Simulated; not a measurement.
## K2AlH2OF5: 41K NMR of the central transition

Cell: a refined structure from the COD whose atoms were relaxed with PBE, the cell held.

Space group P2_1/m (No. 11); a = 6.1330, b = 7.4750, c = 6.1420 Å, β = 97.17°.

| site | Wyckoff | site symmetry | x | y | z |
| --- | --- | --- | --- | --- | --- |
| K1 | 2e | m | 0.0802 | 0.2500 | 0.5005 |
| K3 | 2e | m | 0.5027 | 0.2500 | 0.0790 |
| Al | 2a | -1 | 0.0000 | 0.0000 | 0.0000 |
| H | 4f | 1 | 0.3828 | 0.6465 | 0.3834 |
| O | 2e | m | 0.5431 | 0.2500 | 0.5410 |
| F13 | 2e | m | 0.9943 | 0.2500 | 0.9953 |
| F15 | 4f | 1 | 0.8058 | 0.9996 | 0.1962 |
| F19 | 4f | 1 | 0.2244 | 0.0063 | 0.2219 |

One atom of each set is listed.

All values are calculated (DFT, r2SCAN, plane waves and PAW, scalar-relativistic, 500 eV cutoff, Γ-centred 4×3×4 k-points, Fermi–Dirac smearing 0.02 eV), not measured.

41K has I = 3/2 and Q = 73.40 mb (Pyykkö 2018); at 18.8 T its Larmor frequency is ν₀ = 20.5 MHz. Only the quadrupole interaction is simulated: positions count from each site's isotropic chemical shift, and shift anisotropy, dipolar and J coupling are left out.

(1) Simulate the second-order pattern (static powder, Gaussian broadening 0.7 kHz) of site K1 (10 F at 2.67–3.30 Å, 2 O at 2.82–3.33 Å).

Results:

(1) The calculation gives C_Q = 1.17 MHz and η = 0.41, so ν_Q = 0.585 MHz and the centre of gravity lies at -85.7 ppm (-1.76 kHz).

```tsv
offset (kHz)	height
-8.57	0
-8.14	8
-7.71	30
-7.28	45
-6.85	49
-6.42	51
-5.99	54
-5.56	57
-5.13	60
-4.70	65
-4.27	72
-3.84	84
-3.40	100
-2.97	96
-2.54	82
-2.11	74
-1.68	70
-1.25	68
-0.82	67
-0.39	67
0.04	64
0.47	58
0.90	59
1.33	66
1.76	83
2.19	99
2.62	78
3.05	55
3.48	45
3.91	28
4.34	7
4.77	0
```

The largest force is 0.5 eV/Å, so the atoms aren't at the calculated equilibrium and relaxing them would move these values. The entry's hydrogen positions were far off; the other atoms hardly move on relaxation.

The run took 2.6 min of wall time (2.6 min of CPU time) and 1.2 GiB at its peak, on 1 thread of Arm Neoverse N1 (aarch64; 8 cores open to the job, memory cap 3.0 GiB, no GPU), a shared host with a load of 0.2 a core.
